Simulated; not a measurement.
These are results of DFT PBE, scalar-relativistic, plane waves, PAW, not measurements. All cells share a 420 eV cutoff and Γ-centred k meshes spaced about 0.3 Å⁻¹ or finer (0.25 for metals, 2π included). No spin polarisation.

All energies are static (0 K, no zero-point motion).

Compare these two cells of Li2AlO, each relaxed at this level.

A.

```cif
data_structure
_symmetry_space_group_name_H-M 'Immm'
_symmetry_Int_Tables_number 71
_cell_length_a 2.9124
_cell_length_b 3.8752
_cell_length_c 9.0451
_cell_angle_alpha 90.000
_cell_angle_beta 90.000
_cell_angle_gamma 90.000
_cell_volume 102.08
loop_
_atom_site_label
_atom_site_type_symbol
_atom_site_symmetry_multiplicity
_atom_site_Wyckoff_symbol
_atom_site_fract_x
_atom_site_fract_y
_atom_site_fract_z
_atom_site_occupancy
Li1 Li 4 j 0.00000 0.50000 0.64587 1
Al1 Al 2 d 0.00000 0.50000 0.00000 1
O1 O 2 a 0.00000 0.00000 0.00000 1
```

B.

```cif
data_structure
_symmetry_space_group_name_H-M 'R3m:H'
_symmetry_Int_Tables_number 160
_cell_length_a 3.3501
_cell_length_b 3.3501
_cell_length_c 16.7362
_cell_angle_alpha 90.000
_cell_angle_beta 90.000
_cell_angle_gamma 120.000
_cell_volume 162.67
loop_
_atom_site_label
_atom_site_type_symbol
_atom_site_symmetry_multiplicity
_atom_site_Wyckoff_symbol
_atom_site_fract_x
_atom_site_fract_y
_atom_site_fract_z
_atom_site_occupancy
Li1 Li 3 a 0.00000 0.00000 0.23170 1
Li2 Li 3 a 0.66667 0.33333 0.12714 1
Al1 Al 3 a 0.00000 0.00000 0.01296 1
O1 O 3 a 0.00000 0.00000 0.12054 1
```

Problem. Which would you expect to be lower, and how large is the difference?

Solution. B is lower, by 11 meV/atom. A has space group Immm (No. 71), 12.8 Å³/atom and no gap on its mesh; B has space group R3m (No. 160), 13.6 Å³/atom and no gap. Counting Al or Li atoms around O (for each partner element, those within 1.25 times its shortest distance or 1.15 times the sum of covalent radii, where it is the nearest in units of that sum or under 1.3), A has O 6 and B has O 5. The lower one is the more open, so pressure narrows the difference. In A, Li is surrounded by 2 O at 1.97 Å and 1 Li at 2.64 Å; around Al lie 2 O at 1.94 Å; O has 2 Al at 1.94 Å and 4 Li at 1.97 Å. In B, Li on its first site is surrounded by 1 O at 1.86 Å, 3 Li at 2.61 Å and 3 Al at 2.72 Å; Al is surrounded by 1 O at 1.80 Å and 6 Li at 2.72 Å; O has 1 Al at 1.80 Å and 4 Li at 1.86–1.94 Å; 1 more site not described. Both come from trial cells of a structure search.

For metals, differences of a few meV/atom aren't resolved. In Immm, R3m an odd number of electrons in the primitive cell allows no gap without spin; a larger cell or a magnetic state could open one. Trial moments fell under 0.15 μB along the way in Immm and R3m; another start might hold them. B has imaginary phonons (to 62i cm⁻¹ on its k mesh, which matters in a metal), so it may be a saddle point. With atoms moved at random, A came back.

Wall time of the runs, where recorded: PBE single point (4 runs, 4 atoms), 5 to 8.3 s each on one thread; PBE cell relaxation (2 runs, 4 atoms), 38 to 76 s each on one thread; PBE phonon run, 18 min on 3 threads. They ran on Intel Xeon Platinum 8488C (Sapphire Rapids). Launch command of the longest: `dft run input.yaml --threads 3 --pin off --max-ram 7680MiB --backend cpu --events-out ev --progress --plain --runs-dir out`. Each time covers all that its run computed. The hosts were shared, and the program was a development build.
